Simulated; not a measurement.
Theory: DFT PBE, scalar-relativistic, plane waves, PAW. Settings: cutoff 420 eV, Γ-centred meshes spaced at most about 0.3 Å⁻¹, and about 0.25 Å⁻¹ or finer for metals (2π included), Gaussian smearing. No spin polarisation.

Temperature and zero-point effects are left out.

Two forms of Al3SiPd2 were relaxed alike.

A.

```xyz
6
Lattice="5.2754 0.0000 0.0000 -2.6377 4.5686 0.0000 0.0000 0.0000 7.0391" Properties=species:S:1:pos:R:3 pbc="T T T"
Al    2.6377    0.0000    0.0000
Al   -1.3188    2.2843    0.0000
Al    1.3188    2.2843    0.0000
Si    0.0000    0.0000    0.0000
Pd    0.0000    0.0000    2.1908
Pd    0.0000    0.0000    4.8483
```

B.

```xyz
6
Lattice="4.9231 0.0000 0.0000 0.0000 4.9231 0.0000 0.0000 0.0000 5.1708" Properties=species:S:1:pos:R:3 pbc="T T T"
Al    0.0000    2.4616    2.5854
Al    2.4616    0.0000    2.5854
Al    0.0000    0.0000    0.0000
Si    0.0000    0.0000    2.5854
Pd    2.4616    2.4616    2.5854
Pd    2.4616    2.4616    0.0000
```

Question: Which would you expect to be lower, and how large is the difference?

Answer: B is lower, by 252 meV/atom. A has space group P6/mmm (No. 191), 28.3 Å³/atom and no gap on its mesh; B has space group P4/mmm (No. 123), 20.9 Å³/atom and no gap. Counting Al or Pd atoms around Si (for each partner element, those within 1.25 times its shortest distance or 1.15 times the sum of covalent radii, where it is the nearest in units of that sum or under 1.3; a plus sign parts groups by distance over the sum of covalent radii), A has Si 2+6 and B has Si 6. The denser one is the lower, and pressure would at first widen the difference. Even the lower one lies +0.39 eV/atom against the reference forms of the elements (uncorrected), so neither is stable at this level. In A, Al has 4 Al at 2.64 Å, 2 Si at 2.64 Å and 4 Pd at 3.43 Å; Si has 2 Pd at 2.19 Å and 6 Al at 2.64 Å; around Pd lie 1 Si at 2.19 Å, 1 Pd at 2.66 Å and 6 Al at 3.43 Å. In B, Al on a site of symmetry mmm is surrounded by 2 Pd at 2.46 Å and 2 Si at 2.46 Å; Si has 6 Al at 2.46–2.59 Å; Pd on its first site is surrounded by 4 Al at 2.46 Å and 2 Pd at 2.59 Å; 2 more sites not described. Both come from invented guesses. The lowest form computed isn't among them: it has space group P4mm (No. 99), 15.9 Å³/atom and lies 0.81 eV/atom below the best shown.

Cells relaxed within their symmetry can be saddle points. Some candidate types were left out of the draw beforehand, so a known form may be missing.
